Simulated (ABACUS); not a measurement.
# PtSe: single point with PBE

Crystal: PtSe.

```
CELL_PARAMETERS angstrom
0.00000 3.03745 3.03745
3.03745 0.00000 3.03745
3.03745 3.03745 0.00000
ATOMIC_POSITIONS crystal
Pt 0.00245 0.99969 0.00145
Se 0.24274 0.24209 0.26587
```

The cell comes from a database or a generator and needn't be the stable form of this composition.

The cell isn't the ideal one: atoms moved at random, drawn with an rms of 0.05 Å.

| Quantity | Value |
| --- | --- |
| Program | ABACUS 3.10.1 |
| Task | single point |
| Functional | PBE |
| Potentials or basis | PseudoDojo NC SR 0.4.1 PBE standard |
| Cutoff | 1184 eV |
| Density cutoff | 4735 eV |
| Basis | plane waves |
| k mesh | 8 × 8 × 8 |
| Occupations | fermi-dirac, width 0.05 eV |
| Spin | no spin polarisation |
| Radial cutoff of the potentials (pseudo_rcut) | 7 bohr |
| SCF threshold on the density | 1e-08 |
| Max SCF steps | 100 |
| Eigensolver | dav |
| Mixing | broyden |
| Mixing share | 0.7 |
| Symmetry key | 1 |
| Bands | 21 |

* Pressure: -11.1 GPa
* Largest force: 0.110 eV/Å
* Band gap on the k mesh: none (metal or under the smearing width)

Forces on the atoms (eV/Å):
```
Pt   0.042  0.031 -0.097
Se  -0.042 -0.031  0.097
```

Stress tensor (GPa, compression positive):
```
-11.08  -0.14   0.01
 -0.14 -11.08   0.03
  0.01   0.03 -11.07
```

Levels at points of the mesh, in eV from the Fermi level:
| k point | band 13 | band 14 | band 15 | band 16 | band 17 | band 18 | band 19 | band 20 |
| --- | --- | --- | --- | --- | --- | --- | --- | --- |
| (0.00, 0.00, 0.00) | -4.24 | -2.10 | -2.09 | 0.33 | 1.61 | 1.68 | 1.77 | 6.60 |
| (0.50, 0.00, 0.00) | -4.11 | -2.01 | -1.95 | -1.80 | 0.55 | 0.64 | 2.39 | 7.33 |
| (0.00, 0.50, 0.00) | -4.09 | -2.01 | -1.95 | -1.81 | 0.53 | 0.63 | 2.40 | 7.33 |
| (0.50, 0.50, 0.00) | -3.40 | -2.06 | -1.85 | -1.83 | -0.99 | -0.81 | 4.24 | 4.51 |
| (0.00, 0.00, 0.50) | -3.94 | -2.03 | -2.00 | -1.93 | 0.37 | 0.43 | 2.52 | 7.45 |
| (0.50, 0.00, 0.50) | -3.50 | -2.07 | -1.84 | -1.83 | -0.92 | -0.86 | 4.26 | 4.48 |
| (0.00, 0.50, 0.50) | -3.48 | -2.07 | -1.84 | -1.83 | -0.93 | -0.86 | 4.26 | 4.48 |
| (0.50, 0.50, 0.50) | -4.02 | -2.04 | -1.96 | -1.86 | 0.44 | 0.55 | 2.46 | 7.34 |

Wall time 3.2 min on 4 MPI ranks on Intel(R) Xeon(R) Platinum 8259CL CPU @ 2.50GHz (Skylake/Cascade Lake), with other jobs on the host, peak memory 0.8 GiB a rank.

Spin-orbit coupling is left out, which matters for the levels of Pt.
